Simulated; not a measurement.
**CaTiO₃ (cubic perovskite) under strain**

CaTiO₃ in the cubic perovskite structure, relaxed with r2SCAN in a plane-wave code. The symmetry is Pm-3m (No. 221, cubic); a = 3.852 Å in the conventional setting, 11.43 Å³ an atom. Ca has 12 O at 2.72 Å; Ti has 6 O at 1.93 Å; O has 2 Ti at 1.93 Å and 4 Ca at 2.72 Å.

The axes x, y and z are those of this cell:
```
Ca Ti O
1.0
     3.85202    0.00000    0.00000
     0.00000    3.85202    0.00000
     0.00000    0.00000    3.85202
Ca Ti O
1 1 3
Direct
  0.00000 0.00000 0.00000
  0.50000 0.50000 0.50000
  0.50000 0.50000 0.00000
  0.50000 0.00000 0.50000
  0.00000 0.50000 0.50000
```

Unstrained: The PBE gap is indirect, 1.933 eV (R to Γ), below the direct gap of 2.376 eV at Γ. With r2SCAN the valence top lies at R and the conduction bottom at Γ, 2.324 eV higher; the smallest vertical gap, at Γ, is 2.795 eV. HSE06 gives an indirect gap of 3.395 eV, from R to Γ; the least direct gap is 3.904 eV at Γ. Meshes: PBE 6×6×6, r2SCAN 6×6×6, HSE06 4×4×4. Strains are changes of length per length. After each strain the atoms were relaxed again with r2SCAN within the symmetry that the strain leaves, so tilts or polar shifts that break it weren't tested; points keep the names that they have in the unstrained zone. Values at 0 K without nuclear motion; spin polarisation is off, and the phase may be a hypothetical one.

Changes of the least gap in eV (an overlap counts as a negative gap):
```json
{"strain": "isotropic -4.0 % on every length", "volume change (%)": "-11.5", "space group": "Pm-3m", "PBE": "+0.195", "r2SCAN": "+0.238", "HSE06": "+0.258", "energy rise, r2SCAN (meV/atom)": "114.6"}
{"strain": "isotropic -3.0 % on every length", "volume change (%)": "-8.7", "space group": "Pm-3m", "PBE": "+0.151", "r2SCAN": "+0.183", "HSE06": "+0.199", "energy rise, r2SCAN (meV/atom)": "62.4"}
{"strain": "isotropic -2.0 % on every length", "volume change (%)": "-5.9", "space group": "Pm-3m", "PBE": "+0.103", "r2SCAN": "+0.124", "HSE06": "+0.136", "energy rise, r2SCAN (meV/atom)": "26.9"}
{"strain": "isotropic -1.0 % on every length", "volume change (%)": "-3.0", "space group": "Pm-3m", "PBE": "+0.052", "r2SCAN": "+0.063", "HSE06": "+0.069", "energy rise, r2SCAN (meV/atom)": "6.5"}
{"strain": "isotropic +1.0 % on every length", "volume change (%)": "+3.0", "space group": "Pm-3m", "PBE": "-0.055", "r2SCAN": "-0.064", "HSE06": "-0.073", "energy rise, r2SCAN (meV/atom)": "6.0"}
{"strain": "isotropic +2.0 % on every length", "volume change (%)": "+6.1", "space group": "Pm-3m", "PBE": "-0.109", "r2SCAN": "-0.130", "HSE06": "-0.146", "energy rise, r2SCAN (meV/atom)": "23.3"}
{"strain": "isotropic +3.0 % on every length", "volume change (%)": "+9.3", "space group": "Pm-3m", "PBE": "-0.165", "r2SCAN": "-0.197", "HSE06": "-0.221", "energy rise, r2SCAN (meV/atom)": "50.9"}
{"strain": "isotropic +4.0 % on every length", "volume change (%)": "+12.5", "space group": "Pm-3m", "PBE": "-0.221", "r2SCAN": "-0.264", "HSE06": "-0.298", "energy rise, r2SCAN (meV/atom)": "87.7"}
```

Isotropic -4.0 % on every length. HSE06: the gap goes from 3.395 to 3.653 eV (+0.258 eV). Stress change with r2SCAN, compression positive: xx +30.95, yy +30.95, zz +30.95 GPa. For HSE06, dE_g/d ln V = -2.1 eV over this step.

Isotropic -3.0 % on every length. HSE06: the gap goes from 3.395 to 3.594 eV (+0.199 eV). Stress change with r2SCAN, compression positive: xx +21.62, yy +21.62, zz +21.62 GPa. For HSE06, dE_g/d ln V = -2.2 eV over this step.

Isotropic -2.0 % on every length. HSE06: the gap goes from 3.395 to 3.531 eV (+0.136 eV). Stress change with r2SCAN, compression positive: xx +13.44, yy +13.44, zz +13.44 GPa. For HSE06, dE_g/d ln V = -2.3 eV over this step.

Isotropic -1.0 % on every length. HSE06: the gap goes from 3.395 to 3.464 eV (+0.069 eV). Stress change with r2SCAN, compression positive: xx +6.26, yy +6.26, zz +6.26 GPa. For HSE06, dE_g/d ln V = -2.3 eV over this step.

Isotropic +1.0 % on every length. HSE06: the gap goes from 3.395 to 3.322 eV (-0.073 eV). Stress change with r2SCAN, compression positive: xx -5.46, yy -5.46, zz -5.46 GPa. For HSE06, dE_g/d ln V = -2.4 eV over this step.

Isotropic +2.0 % on every length. HSE06: the gap goes from 3.395 to 3.249 eV (-0.146 eV). Stress change with r2SCAN, compression positive: xx -10.19, yy -10.19, zz -10.19 GPa. For HSE06, dE_g/d ln V = -2.4 eV over this step.

Isotropic +3.0 % on every length. HSE06: the gap goes from 3.395 to 3.174 eV (-0.221 eV). Stress change with r2SCAN, compression positive: xx -14.28, yy -14.28, zz -14.28 GPa. For HSE06, dE_g/d ln V = -2.5 eV over this step.

Isotropic +4.0 % on every length. HSE06: the gap goes from 3.395 to 3.097 eV (-0.298 eV); the edges go from R → Γ to (0.490, -1/2, -1/2) → Γ. Stress change with r2SCAN, compression positive: xx -17.80, yy -17.80, zz -17.80 GPa.

Where an edge lies off the special points, it is a point of the mesh or the k point where a search put PBE's edge or least direct gap, reused for the other functionals, whose own edges may lie a little apart.

Coordinates of k points refer to the reciprocal vectors of the primitive cell of the runs.

The meshes of the hybrids are coarse, so their gaps aren't converged to the digits shown.

Wall-clock times with 5 atoms in the input: PBE single point (9 runs), 0.94 to 1.2 s each on 2 threads; r2SCAN single point (9 runs), 2 to 2.6 s each on 2 threads; HSE06 single point (9 runs), 17 to 27 s each on one NVIDIA H100 GPU, with 2 threads. They ran on 2 threads of AMD EPYC 7R13 (Zen 3), plus one NVIDIA H100 GPU for 9 of the runs. This isn't a like-for-like benchmark. The hosts were shared, so the times are rough. The program was a development build.
